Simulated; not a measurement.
These are results of DFT PBE, scalar-relativistic, plane waves, PAW, and for the lanthanide a 4f-in-core norm-conserving potential, in the program, not measurements. All cells share a 690 eV cutoff and Γ-centred k meshes spaced at most about 0.3 Å⁻¹ (about 0.25 or finer for metals, 2π included). No spin polarisation in the final relaxations.

All energies are static (0 K, no zero-point motion). All come from trial cells, and lower structures may exist.

Problem. These unrelaxed guesses for HoSi2O are each relaxed within their symmetry. Order them by the energy at which they end, lowest first.
A.

```
Ho Si O
1.0
     4.08532    0.00000    0.00000
     0.00000    4.08532    0.00000
     0.00000    0.00000    4.11178
Ho Si O
1 2 1
Direct
  0.00000 0.00000 0.85127
  0.50000 0.00000 0.59053
  0.00000 0.50000 0.59053
  0.00000 0.00000 0.39018
```

B.

```
Ho Si O
1.0
     2.45965   -4.43898    0.00000
     2.45965    4.43898    0.00000
     0.00000    0.00000    3.19441
Ho Si O
1 2 1
Cartesian
  2.4597 0.0000 0.0000
  2.4597 -1.5256 1.5972
  2.4597 1.5256 1.5972
  0.0000 0.0000 0.0000
```

C.

```
Ho Si O
1.0
     3.56832    0.00000    0.00000
    -1.78416    3.09025    0.00000
     0.00000    0.00000    7.09688
Ho Si O
1 2 1
Cartesian
  0.0000 0.0000 0.0000
  0.0000 2.0602 3.5484
  1.7842 1.0301 3.5484
  0.0000 0.0000 3.5484
```

D.

```
Ho Si O
1.0
     3.50931    0.00000    0.00000
     0.00000    3.50931    0.00000
     0.00000    0.00000    8.96939
Ho Si O
2 4 2
Cartesian
  0.0000 1.7547 6.8456
  1.7547 0.0000 2.1238
  0.0000 0.0000 0.0000
  1.7547 1.7547 0.0000
  0.0000 1.7547 3.0674
  1.7547 0.0000 5.9020
  1.7547 1.7547 4.4847
  0.0000 0.0000 4.4847
```

Solution. C (ends in P6/mmm, 0 meV/atom), B (ends in Cmmm, 104 meV/atom), D (ends in P4/nmm, 132 meV/atom), A (ends in P4/mmm, 260 meV/atom).

In P6/mmm, Cmmm, P4/mmm an odd number of valence electrons (the lanthanide is held trivalent, its 4f shell in the core) allows no gap without spin; another valence of the lanthanide, a larger cell or a magnetic state could open one. A magnetic state wasn't ruled out in cells without spin, among them Cmmm. Cells relaxed within their symmetry can be saddle points. Some types were kept out of the candidates beforehand, so the set may lack a known form.

The lanthanide is trivalent by construction, without f bands, f moments or other valences.

Time and hardware: 4 of the runs behind this (PBE cell relaxation; inputs of 4 to 8 atoms) needed 65 s to 6.1 min of wall time each, on one thread of Arm Neoverse V2. Launch command: `dft run input.yaml --threads 1 --pin off --max-ram 2560MiB --backend cpu --events-out ev --progress --plain --runs-dir out`. The hosts were shared, so the times are rough. The program was a development build.
